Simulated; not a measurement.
## Zr (hcp)

The computed numbers are results of PBE with spin–orbit coupling (two-component spinors) in a plane-wave PAW code at 420 eV, Γ-centred 14×14×8 mesh, 0.05 eV Gaussian smearing. The datasets are the program's generated set soft_2.

```
CELL_PARAMETERS angstrom
3.23264 0.00000 0.00000
-1.61632 2.79954 0.00000
0.00000 0.00000 5.16629
ATOMIC_POSITIONS crystal
Zr 0.33333 0.66667 0.75000
Zr 0.66667 0.33333 0.25000
```

At this volume the pressure is 0.11 GPa; it isn't quite the equilibrium of this level of theory.

Path: Γ–M–K–Γ–A–L–H–A | L–M | H–K, with Γ = (0.000, 0.000, 0.000), M = (0.500, 0.000, 0.000), K = (0.333, 0.333, 0.000), A = (0.000, 0.000, 0.500), L = (0.500, 0.000, 0.500), H = (0.333, 0.333, 0.500) in reciprocal vectors of the calculation's cell.

Q: Is it a metal or an insulator, and if it has a gap, where are the band edges on this path?

A: A metal: bands cross the Fermi level.

Levels between -3 and 5 eV from the Fermi level at the path's named points:
| point | below E_F (eV) | above E_F (eV) |
| --- | --- | --- |
| Γ |  | 0.79 0.79 0.89 0.89 0.95 0.95 1.09 1.09 1.46 1.46 1.58 1.58 2.10 2.10 2.16 2.16 4.35 4.35 4.43 4.43 |
| M | -2.58 -2.58 -2.53 -2.53 -2.16 -2.16 -0.24 -0.24 | 0.52 0.52 0.73 0.73 1.41 1.41 4.86 4.86 |
| K | -2.11 -2.11 -1.41 -1.41 -1.33 -1.33 -1.16 -1.16 | 0.21 0.21 0.25 0.25 1.76 1.76 4.22 4.22 4.28 4.28 4.63 4.63 |
| A | 0.00 0.00 0.00 0.00 | 0.71 0.71 0.71 0.71 0.79 0.79 0.79 0.79 3.88 3.88 3.88 3.88 3.92 3.92 3.92 3.92 |
| L | -2.88 -2.88 -2.88 -2.88 -1.08 -1.08 -1.08 -1.08 | 1.58 1.58 1.58 1.58 2.19 2.19 2.19 2.19 |
| H | -1.47 -1.47 -1.45 -1.45 -1.33 -1.33 -1.26 -1.26 -0.10 -0.10 -0.03 -0.03 | 1.96 1.96 2.03 2.03 4.35 4.35 4.36 4.36 |

It took of the order of 4 core-minutes on a shared host.
